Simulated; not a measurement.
Input

```yaml
crystal:
  lattice:
    - [4.5203796332, 0.0, 0.0]
    - [-2.2601898166, 3.9147635971, 0.0]
    - [0.0, 0.0, 5.0453124951]
  atoms:
    - { symbol: Se, position: [0.2189274285, 0.0, 0.3333333333] }
    - { symbol: Se, position: [1.0, 0.2189274285, 0.6666666667] }
    - { symbol: Se, position: [0.7810725715, 0.7810725715, 0.0] }
hamiltonian:
  xc: pbe
  pseudopotentials:
    kind: paw_fr
    paw:
      Se: "pseudopotentials/Se.paw"
basis:
  ecutwfc: 420
  fft_grid_basis: typed
kpoints:
  mp_grid: { grid: [6, 6, 5], shift: [0, 0, 0] }
magnetization:
  noncollinear: true
  spin_orbit: true
scf:
  occupations: { method: fermi_dirac, width: 0.05 }
```

Output

```
Engine: dft, x86_64-unknown-linux-gnu
Pseudopotentials: kind: paw_fr
Pseudopotential: Se, paw_fr, valence charge 16, recommended cutoff 420 eV (normal) 
Functional definition: PBE
  parameter kappa = 0.804
  parameter beta = 0.06672455060314922
  exchange = pbe_x(kappa = kappa, mu = beta*pi^2/3)
  correlation = pbe_c(beta = beta)
non-collinear run that drives no moment, with spin-orbit: no starting moment large enough to seed its density (crystal.atoms[].spin), no starting occupations that ask for one, no magnetisation constraint and no magnetic field, so the semilocal B_xc is pinned to zero
Crystal: 3 atoms, lattice volume = 89.283 Å³
Basis set: ecut = 420 eV, 1787 PW (Γ)
Bands: 58, of which v1, the nominal top of the filled ones, is band 48 counted from 1 (47 counted from 0)
Symmetry: 6 space group operations + 6 with time reversal
Magnetic group: BNS 152.34 (UNI 1264), of the structure as read, at distance tolerance 4.5e-5 Å
k-points: 27 of 180 (time reversal used)
Projection manifold: j_resolved (fully-relativistic pseudo-atomic orbitals)
Non-local potential: Se, projectors of the file, l = 0: 2, l = 1: 4, l = 2: 6, l = 3: 2
PAW form: soft (Blöchl's): semilocal exchange-correlation on the pseudo side does not see the compensation charge
PAW one-centre angular grid: Se, 590 points (default); XC on 96 Gauss nodes
Initial density: superposition of atomic densities (chi_scale 0.1, normalization cell)
Initial wavefunctions: pseudopotential atomic-orbital guess
Functional: x = pbe(κ = 0.804, μ = 0.2195149727645171), c = pbe(β = 0.06672455060314922)
SCF iter   1: F=—  HF=-16407.813704 eV  |F-HF|=—  |Δ(HF+E_count)|=         —  Δρ=2.69e-2  dr2=4.14e-1  dr2_m=0.00e0 (ungated)  ethr=3.10e-3  |M|=0.00e0 ∫|m|=0.00e0 μB  |m|>n=0.0e0 m-floor=0.0e0 τ_xc=0.0e0  β_m=0.30  ⟨swp⟩=10.0  Hψ=7433  notcnv=0
spin=Noncollinear: Resta preconditioning applied to the charge; magnetization (m_x, m_y, m_z) channels mix plain (no charge-response kernel on spin).
SCF iter   2: F=—  HF=-16407.772735 eV  |F-HF|=—  |Δ(HF+E_count)|=   4.10e-2  Δρ=1.94e-2  dr2=2.17e-1  dr2_m=0.00e0 (ungated)  ethr=8.62e-4  |M|=0.00e0 ∫|m|=0.00e0 μB  |m|>n=0.0e0 m-floor=0.0e0 τ_xc=0.0e0  β_m=0.65  ⟨swp⟩=2.0  Hψ=1927  notcnv=0  defer=4
SCF iter   3: F=—  HF=-16407.738846 eV  |F-HF|=—  |Δ(HF+E_count)|=   3.39e-2  Δρ=1.79e-3  dr2=2.69e-3  dr2_m=0.00e0 (ungated)  ethr=4.53e-4  |M|=0.00e0 ∫|m|=0.00e0 μB  |m|>n=0.0e0 m-floor=0.0e0 τ_xc=0.0e0  β_m=0.68  ⟨swp⟩=2.3  Hψ=1927  notcnv=0  defer=42
SCF iter   4: F=—  HF=-16407.740068 eV  |F-HF|=—  |Δ(HF+E_count)|=   1.22e-3  Δρ=7.18e-4  dr2=3.46e-4  dr2_m=0.00e0 (ungated)  ethr=5.60e-6  |M|=0.00e0 ∫|m|=0.00e0 μB  |m|>n=0.0e0 m-floor=0.0e0 τ_xc=0.0e0  β_m=0.73  ⟨swp⟩=2.0  Hψ=2770  notcnv=0  defer=86
SCF iter   5: F=—  HF=-16407.740487 eV  |F-HF|=—  |Δ(HF+E_count)|=   4.19e-4  Δρ=2.69e-4  dr2=6.40e-5  dr2_m=0.00e0 (ungated)  ethr=7.21e-7  |M|=0.00e0 ∫|m|=0.00e0 μB  |m|>n=0.0e0 m-floor=0.0e0 τ_xc=0.0e0  β_m=0.82  ⟨swp⟩=2.0  Hψ=2770  notcnv=0  defer=86
SCF iter   6: F=—  HF=-16407.740637 eV  |F-HF|=—  |Δ(HF+E_count)|=   1.50e-4  Δρ=5.82e-5  dr2=3.63e-6  dr2_m=0.00e0 (ungated)  ethr=1.33e-7  |M|=0.00e0 ∫|m|=0.00e0 μB  |m|>n=0.0e0 m-floor=0.0e0 τ_xc=0.0e0  β_m=0.91  ⟨swp⟩=2.0  Hψ=1960  notcnv=0  defer=86
SCF iter   7: F=—  HF=-16407.740647 eV  |F-HF|=—  |Δ(HF+E_count)|=   1.05e-5  Δρ=1.02e-5  dr2=1.05e-7  dr2_m=0.00e0 (ungated)  ethr=7.56e-9  |M|=0.00e0 ∫|m|=0.00e0 μB  |m|>n=0.0e0 m-floor=0.0e0 τ_xc=0.0e0  β_m=0.96  ⟨swp⟩=2.0  Hψ=1960  notcnv=0  defer=86
SCF iter   8: F=-16407.740648 eV  HF=-16407.740648 eV  |F-HF|=7.23e-9  |Δ(HF+E_count)|=   3.18e-7  Δρ=1.89e-6  dr2=2.22e-9  dr2_m=0.00e0 (ungated)  ethr=2.08e-10  |M|=0.00e0 ∫|m|=0.00e0 μB  |m|>n=0.0e0 m-floor=0.0e0 τ_xc=0.0e0  ⟨swp⟩=2.1  Hψ=2975  notcnv=0
SCF 1 converged in 8 iterations: F = -16407.740648 eV  dr2 = 2.22e-9
SCF converged after 8 iterations
Magnetization: |M| = 0.0000 μB,  M = (+0.0000, +0.0000, +0.0000) μB
Absolute magnetization: 0.0000 μB (∫|m|)
  site 0: m = (+0.0000, +0.0000, +0.0000) μB, |m| = 0.0000 μB  (R = 0.99 Å)
  site 1: m = (+0.0000, +0.0000, +0.0000) μB, |m| = 0.0000 μB  (R = 0.99 Å)
  site 2: m = (+0.0000, +0.0000, +0.0000) μB, |m| = 0.0000 μB  (R = 0.99 Å)
Free energy (F): -16407.740648 eV
Harris-Foulkes:  -16407.740648 eV  (|F-HF|=7.23e-9)
Internal energy: -16407.740648 eV  (E = F + TS)
E sigma→0 (E₀):  -16407.740648 eV
Entropy (-TS):   -0.000000 eV (-0.000 meV/atom)
Fermi energy:    6.342472 eV
--- Per-component energies (eV) ---
  E_band       = -1273.336195
  E_kinetic    = 350.504328
  E_local      = -8056.372868  (includes V_loc(G=0)·N_el)
  E_nonlocal   = -1782.547452
  E_hartree    = 3927.157195
  E_xc         = -310.106160
  E_vxc        = -291.007557  (∫ρ·V_xc dr)
  E_paw        = -5737.339065  (= ΣΔE_a)
  E_vpaw       = 651.775897  (= ΣTr[D̂ρ^β])
  E_aug_tail   = -0.001784  (compensation charges beyond the density's cutoff)
  E_ewald      = -4799.034841
  E_smearing   = -0.000000  (= −TS)
  E_closure    = 0.000000  (closes the sum)
  Σ components = -16407.740648   (vs F -16407.740648, Δ=0.00e0)
```

Cost: the run behind this (3 atoms in its input) took 33 s of wall time on one thread (processor not recorded). The program was a development build.
